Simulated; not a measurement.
Theory: DFT PBE, scalar-relativistic, plane waves, PAW. All cells share a 420 eV cutoff and Γ-centred k meshes spaced at most about 0.3 Å⁻¹ (about 0.25 or finer for metals, 2π included). No spin polarisation.

These are static total energies at zero pressure.

Two relaxed structures of In3GeO2:

A.

```yaml
crystal:
  lattice:
    - [5.02473, 0.00000, 0.00000]
    - [-2.51236, 4.35154, 0.00000]
    - [0.00000, 0.00000, 5.32791]
  atoms:
    - { symbol: In, position: [0.33333, 0.66667, 0.54316] }
    - { symbol: In, position: [0.66667, 0.33333, 0.54316] }
    - { symbol: In, position: [0.00000, 0.00000, 0.95661] }
    - { symbol: Ge, position: [0.00000, 0.00000, 0.44532] }
    - { symbol: O, position: [0.33333, 0.66667, 0.92958] }
    - { symbol: O, position: [0.66667, 0.33333, 0.92958] }
```

B.

```yaml
crystal:
  lattice:
    - [4.32621, 0.00000, 0.00000]
    - [0.00000, 4.32621, 0.00000]
    - [0.00000, 0.00000, 9.90769]
  atoms:
    - { symbol: In, position: [0.50000, 0.00000, 0.86419] }
    - { symbol: In, position: [0.00000, 0.50000, 0.86419] }
    - { symbol: In, position: [0.00000, 0.00000, 0.24055] }
    - { symbol: Ge, position: [0.00000, 0.00000, 0.63937] }
    - { symbol: O, position: [0.00000, 0.00000, 0.46614] }
    - { symbol: O, position: [0.00000, 0.00000, 0.97228] }
```

Question: Which would you expect to be lower, and how large is the difference?

Answer: B is lower, by 244 meV/atom. A has space group P6mm (No. 183), 19.4 Å³/atom and no gap on its mesh; B has space group P4mm (No. 99), 30.9 Å³/atom and no gap. The shortest distance is 2.06 Å (In–O) in A and 1.72 Å (Ge–O) in B. The lower one is the more open, so pressure narrows the difference. In A, around In on a site of symmetry 3m lie 1 O at 2.06 Å, 3 In at 2.90 Å and 3 Ge at 2.95 Å; Ge has 2 In at 2.60–2.72 Å and 6 In at 2.95 Å; around O lie 1 In at 2.06 Å, 3 O at 2.90 Å and 3 In at 2.90 Å; 1 more site not described. In B, around In on a site of symmetry 2mm lie 2 O at 2.41 Å, 4 In at 3.06 Å and 2 Ge at 3.10 Å; around Ge lie 1 O at 1.72 Å and 4 In at 3.10 Å; O on its first site is surrounded by 1 Ge at 1.72 Å and 1 In at 2.24 Å; 2 more sites not described. Both come from invented guesses. The lowest form computed isn't among them: it has space group Cmmm (No. 65), 20.8 Å³/atom and lies 249 meV/atom below the best shown.

In P6mm, P4mm an odd number of electrons in the primitive cell allows no gap without spin; a larger cell or a magnetic state could open one. Cells relaxed within their symmetry can be saddle points. Some structure types and database cells were kept out of the candidates from the start, so a known form may be missing.
